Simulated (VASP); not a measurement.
Write the native input for VASP 6.6.1 that does the following.

| Item | Value |
| --- | --- |
| Task | relaxation of cell and atoms |
| Functional | PBE |
| Potentials or basis | VASP PAW PBE potentials, release 64 (Te, Pt) |
| Cutoff | 520 eV |
| k mesh | 10 × 10 × 10 |
| Occupations | gaussian, width 0.1 eV |
| Spin | no spin polarisation |
| Further INCAR settings | ALGO = Normal; EDIFF = 1e-06; IBRION = 2; EDIFFG = -0.01; NSW = 90; ISIF = 3 |

The structure of Te2Pt lies in POSCAR:

```
Te2Pt
1.0
    2.0168816900      1.1644471800      6.2160000100
   -2.0168816900      1.1644471800      6.2160000100
    0.0000000000     -2.3288943700      6.2160000100
Te Pt
2 1
Direct
    0.2589017600      0.2589017600      0.2589017600
    0.7410982400      0.7410982400      0.7410982400
    0.0000000000      0.0000000000      0.0000000000
```

The cell was built by a generator and needn't be a form met in nature.

The input as run:

INCAR

```
PREC = Accurate ; ENCUT = 520
EDIFF = 1E-6 ; ISMEAR = 0
SIGMA = 0.1 ; LREAL = F
LASPH = T ; NELM = 120
ALGO = Normal ; ISIF = 3
LWAVE = F ; LCHARG = F
GGA = PE ; IBRION = 2
NSW = 90 ; EDIFFG = -0.01
KPAR = 8
```

KPOINTS

```
Automatic mesh
0
Gamma
  10 10 10
```

Potentials or basis: VASP PAW PBE potentials, release 64 (Te, Pt).

The run is started by

```sh
$ cat potpaw_PBE.64/Te/POTCAR potpaw_PBE.64/Pt/POTCAR > POTCAR
$ mpirun -np 8 vasp_std > vasp.out
```

Results of the run:

```json
{
 "Relaxed volume": "28.81 Å³/atom",
 "Relaxed cell": "a = 6.582 Å, b = 6.582 Å, c = 6.582 Å, α = 35.61°, β = 35.61°, γ = 35.61°",
 "Space group after relaxing (to 0.05 Å)": "R-3m (No. 166)",
 "Energy gained by relaxing": "0.2 meV/atom",
 "Ionic steps": "19",
 "Pressure after relaxing": "0.0 GPa",
 "Band gap on the k mesh": "none (metal or under the smearing width)"
}
```

It took 15 min on 8 MPI ranks on Intel(R) Xeon(R) Platinum 8375C CPU @ 2.90GHz (Ice Lake) (shared host), peak memory 0.5 GiB a rank.
